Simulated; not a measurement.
ZnSnN2 as one 4-atom ordering (R-3m) on the rocksalt lattice at its r2SCAN geometry, run at 2 levels of theory. (Calculated; spin-unpolarised; the phase may be known or hypothetical.)

The r2SCAN input:
```yaml
crystal:
  lattice:
    - [1.5836871949, 0.9143422282, 5.1498172099]
    - [-1.5836871949, 0.9143422282, 5.1498172099]
    - [0.0, -1.8286844567, 5.1498172098]
  atoms:
    - { symbol: Zn, position: [1.0, 0.0, 0.0] }
    - { symbol: Sn, position: [0.5, 0.5, 0.5] }
    - { symbol: "N", position: [0.2464698245, 0.2464698245, 0.2464698245] }
    - { symbol: "N", position: [0.7535301755, 0.7535301755, 0.7535301755] }
kpoints:
  mp_grid: { grid: [10, 10, 10] }
  band_path:
    path:
      - [0.0, 0.0, 0.0]
      - [0.5, 0.5, 0.5]
      - [0.812317691, 0.187682309, 0.5]
      - [0.5, -0.187682309, 0.187682309]
      - [0.5, 0.0, 0.0]
      - [0.3438411545, -0.3438411545, 0.0]
      - [0.6561588455, 0.0, 0.3438411545]
      - [0.5, 0.0, 0.5]
      - [-0.005208, 0.195312, -0.200521]
    npoints: 1
hamiltonian:
  xc: r2scan
scf:
  occupations: { method: fixed }
  n_extra_bands: 5
output:
  forces: true
  stress: true
  eigenvalues: true
  write_density: true
  write_potential: true
  elf: true
  volumetric_format: npy
```

Main results, then, where recorded, the levels near the gap in eV from the Fermi energy (columns number the bands from 0), one row a point of the path (Γ, T, H₂, H₀, L, S₀, S₂, F, (-0.005, 0.195, -0.201)):
```
Crystal: 4 atoms, lattice volume = 44.743 Å³
Symmetry: 12 space group operations
Space group: R-3m (ITA 166)
```
```
Basis set: ecut = 500 eV, 1105 PW (Γ), FFT grids on a1−a2, a2, −a2+a3
k-points: 116 of 1000
SCF converged after 9 iterations
Free energy (F): -10133.300697 eV
Fermi energy:    12.718386 eV
--- Forces (eV/Å), atoms counted from 1 ---
  atom   1  Zn      0.00000      0.00000      0.00000
  atom   2  Sn      0.00000      0.00000      0.00000
  atom   3  N       0.00000      0.00000    -0.00313
  atom   4  N       0.00000      0.00000      0.00313
--- Stress (GPa, compression-positive) ---
        0.004481       0.000000       0.000000
        0.000000       0.004481       0.000000
        0.000000       0.000000       0.015881
  P = ⅓ Tr σ = 0.0083 GPa (0.083 kbar)
```
```tsv
band_13	band_14	band_15	band_16	band_17	band_18	band_19	band_20
-1.026	-1.026	-0.836	-0.192	-0.192	1.189	4.039	8.984
-3.916	-0.657	-0.657	-0.607	-0.607	3.665	4.357	8.468
-5.039	-4.183	-3.559	-1.527	-1.474	4.538	5.123	7.901
-5.039	-4.183	-3.559	-1.527	-1.474	4.538	5.123	7.901
-4.691	-2.677	-2.669	-2.182	-1.357	3.647	4.821	7.669
-4.855	-4.762	-3.398	-1.747	-1.367	4.371	5.786	7.494
-4.855	-4.762	-3.398	-1.747	-1.367	4.371	5.786	7.494
-5.381	-3.228	-2.911	-0.119	-0.041	1.284	4.257	8.219
-4.712	-4.520	-2.914	-2.382	0.000	5.085	5.785	8.169
```

With r2SCAN the valence top lies at k = (-0.005, 0.195, -0.201) and the conduction bottom at Γ, 1.19 eV higher; the smallest vertical gap, at F, is 1.33 eV.

Question: Another run on the same cell gave
```
Basis set: ecut = 500 eV, 1105 PW (Γ), FFT grids on a1−a2, a2, −a2+a3
k-points: 32 of 216
hybrid outer 1: dexx = +1.115e-3 eV, tail = 2.03e-6 eV
hybrid outer 2: dexx = +2.615e-8 eV, tail = 1.03e-8 eV, Δε = 5.14e-4 eV, ΔF = 1.49e-3 eV/Å
hybrid SCF converged: 2 outer / 10 inner (+5 warm-up)
Free energy (F): -10132.394058 eV
Fermi energy:    12.241192 eV
--- Forces (eV/Å), atoms counted from 1 ---
  atom   1  Zn      0.00000      0.00000      0.00000
  atom   2  Sn      0.00000      0.00000      0.00000
  atom   3  N       0.00000      0.00000    -0.15017
  atom   4  N       0.00000      0.00000      0.15017
--- Stress (GPa, compression-positive) ---
       -2.276007       0.000000       0.000000
        0.000000      -2.276007       0.000000
        0.000000       0.000000      -2.092978
  P = ⅓ Tr σ = -2.2150 GPa (-22.150 kbar)
```
```tsv
band_13	band_14	band_15	band_16	band_17	band_18	band_19	band_20
-0.962	-0.962	-0.769	-0.147	-0.147	1.904	4.765	9.855
-4.011	-0.627	-0.627	-0.535	-0.535	4.436	5.127	9.364
-5.370	-4.361	-3.684	-1.536	-1.466	5.345	5.973	8.765
-5.370	-4.361	-3.684	-1.536	-1.466	5.345	5.973	8.765
-5.028	-2.803	-2.691	-2.236	-1.312	4.431	5.661	8.538
-5.071	-5.025	-3.524	-1.751	-1.366	5.179	6.668	8.327
-5.071	-5.025	-3.524	-1.751	-1.366	5.179	6.668	8.327
-5.930	-3.245	-2.925	-0.073	0.000	2.037	4.988	8.975
-4.899	-4.647	-2.925	-2.418	0.045	5.932	6.630	9.017
```
Which level of theory and mesh gave it?

Answer: It is r2SCANh, judged by the exchange loop and the size of the gap (a near hybrid could fit too), on 6×6×6; the blocks that differ from the first input, but for the band path:
```yaml
kpoints:
  mp_grid: { grid: [6, 6, 6] }
hamiltonian:
  xc: r2scanh
```
The r2SCANh gap is indirect, 1.86 eV (k = (-0.005, 0.195, -0.201) to Γ), below the direct gap of 2.04 eV at F. The mean pressure at these positions is -2.2 GPa, compression counted positive. The stress of a hybrid is loosely converged here.

The hybrids run on coarser meshes, which limits their stresses and small splittings of levels.

Totals of different functionals can't be compared.

No spin-orbit coupling is included; it can move band edges with weight on the heavy atoms by tenths of an eV.

Cost: 5 timed runs behind this (inputs of 4 atoms) needed 4.1 s to 2.6 min of wall time each (median 23 s), on 2 threads of Arm Neoverse V2. Among them: r2SCAN single point, 10 s; r2SCAN relaxation, 23 s; r2SCANh single point, 2.6 min. Launch command: `dft run input.yaml --threads 2 --pin off --max-ram 2211MiB --backend cpu --events-out ev --progress --plain --runs-dir out`. Each time covers all that its run computed. The hosts were shared, and the program was a development build.
